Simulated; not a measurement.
Predict the output of the script below (the Python package of the program (0.2.0)).

`transition_li3au.py`:
```python
"""Pressure at which two phases of Li3Au cross."""

import csv
import warnings

import dft as az
import numpy as np


def reo3(A, B, a):
    return (
        az.Lattice.cubic(a)
        .space_group(221)
        .atom(A, (0, 0, 0))
        .atom(B, (0.5, 0, 0))
    )


def cu3au(A, B, a):
    return (
        az.Lattice.cubic(a)
        .space_group(221)
        .atom(A, (0, 0, 0))
        .atom(B, (0, 0.5, 0.5))
    )


def ground_state(name, crystal, pressure=0.0):
    calc = (
        crystal.calculation()
        .functional("lda")
        .eigensolver("davidson", full_accuracy=True)
        .scf(max_iterations=80, extra_bands=12)
        .basis(500)
        .kpoints(spacing=0.39)
        .occupations("fermi_dirac", width=0.05)
    )
    calc = calc.relax(force_tolerance=0.03, max_steps=40, cell=True, pressure=pressure)
    return calc.run(threads=1)


def volume_per_atom(outcome):
    return abs(np.linalg.det(outcome.lattice.cell_ang)) / len(outcome.lattice.sites)


def main() -> None:
    warnings.simplefilter("ignore", az.DeckWarning)

    phases = {}
    phases["ReO3"] = reo3("Au", "Li", 4.33)
    phases["Cu3Au"] = cu3au("Au", "Li", 3.97)

    # enthalpy per atom at each pressure
    pressures = [0, 10, 20, 30]
    enthalpy, volume = {name: [] for name in phases}, {name: [] for name in phases}
    for p in pressures:
        for name, crystal in phases.items():
            o = ground_state(name, crystal, pressure=p)
            volume[name].append(volume_per_atom(o))
            enthalpy[name].append(o.report["energy_sigma0_ev"] / len(o.lattice.sites) + p * volume[name][-1] / 160.21766)
    gap = np.array(enthalpy["Cu3Au"]) - np.array(enthalpy["ReO3"])
    rows = [(p, va, vb, 1000 * d) for p, va, vb, d in zip(pressures, volume["ReO3"], volume["Cu3Au"], gap)]
    with open("transition.csv", "w", newline="") as handle:
        writer = csv.writer(handle)
        writer.writerow(["P (GPa)", "V ReO3 (A^3/atom)", "V Cu3Au (A^3/atom)", "H(Cu3Au) - H(ReO3) (meV/atom)"])
        writer.writerows([round(v, 4) if isinstance(v, float) else v for v in row] for row in rows)
    print(open("transition.csv").read())
    crossings = [p0 - g0 * (p1 - p0) / (g1 - g0) for p0, p1, g0, g1 in zip(pressures, pressures[1:], gap, gap[1:]) if g0 * g1 < 0]
    print("crossing near", [round(float(p), 1) for p in crossings], "GPa") if crossings else print("no crossing in this range")


if __name__ == "__main__":
    main()
```

```console
$ python transition_li3au.py
P (GPa),V ReO3 (A^3/atom),V Cu3Au (A^3/atom),H(Cu3Au) - H(ReO3) (meV/atom)
0,29.1035,14.4454,-417.664
10,21.0941,12.1909,-1102.8571
20,18.0856,10.962,-1595.4214
30,16.278,10.1442,-2006.7078

no crossing in this range
```

What to keep in mind:
- These settings explore the input space; cutoff and mesh may be short of convergence.
- At a fixed pressure a relaxation lowers the enthalpy F + PV, while F alone can rise.
- For the metals among these phases the mesh is modest: differences between phases can be off by up to 40 meV an atom.
- Spin-orbit coupling, which matters for elements this heavy, is left out.
- Only these two structures are compared, at zero temperature and with their symmetry kept; either may be hypothetical, and another phase may be lower than both. Differences under about 40 meV an atom lie within the error of mesh and functional.
- The cells are prototypes set up for this calculation and needn't exist.
- Wall time of the script: 77 s on 1 thread of Arm Neoverse V1, on a shared host, peak memory 0.41 GiB.
